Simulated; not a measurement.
A relaxed cell of ZrO₂ is given with its symmetry left out. The cell was found from a structure generator's guess, not taken from experiment.

Theory: DFT PBE, scalar-relativistic, plane waves, PAW. Cutoff 420 eV, Γ-centred mesh, Gaussian smearing, no spin polarisation.

```
CELL_PARAMETERS angstrom
0.00000 4.54054 4.54054
4.54054 0.00000 4.54054
4.54054 4.54054 0.00000
ATOMIC_POSITIONS crystal
Zr 0.00000 0.00000 0.00000
Zr 0.25000 0.25000 0.25000
O 0.12500 0.62500 0.12500
O 0.12500 0.12500 0.12500
O 0.62500 0.12500 0.12500
O 0.12500 0.12500 0.62500
```

Energies over the elements count from the elements' standard structures at the same level (O₂ as a molecule), with no fitted energy shifts.

Q: What space group does it have?

A: Fd-3m (No. 227), the beta-cristobalite type. Conventional cell: a = 9.081 Å. Around Zr lie 4 O at 1.97 Å; O is surrounded by 2 Zr at 1.97 Å.

Q: What is its formation energy per atom?

A: −3.188 eV/atom. A negative formation energy is needed for stability but isn't enough: competing phases decide.

Q: Is it a metal?

A: No, the gap on the 4×4×4 mesh is 4.70 eV.

The last run used a 4×4×4 mesh for its 6-atom cell and Gaussian smearing of 0.02 eV. Kohn–Sham gaps at this level usually fall short of measured ones. A structure relaxed within its symmetry needn't be a true minimum.

Wall-clock times with 6 atoms in the input, where recorded: PBE single point, 4.2 s; PBE cell relaxation (2 runs), 8.8 to 31 s each. They ran on one thread of Arm Neoverse V1. Launch command: `dft run input.yaml --threads 1 --pin off --max-ram 2560MiB --backend cpu --events-out ev --progress --plain --runs-dir out`. Each time covers all that its run computed. The hosts were shared, and the program was a development build.
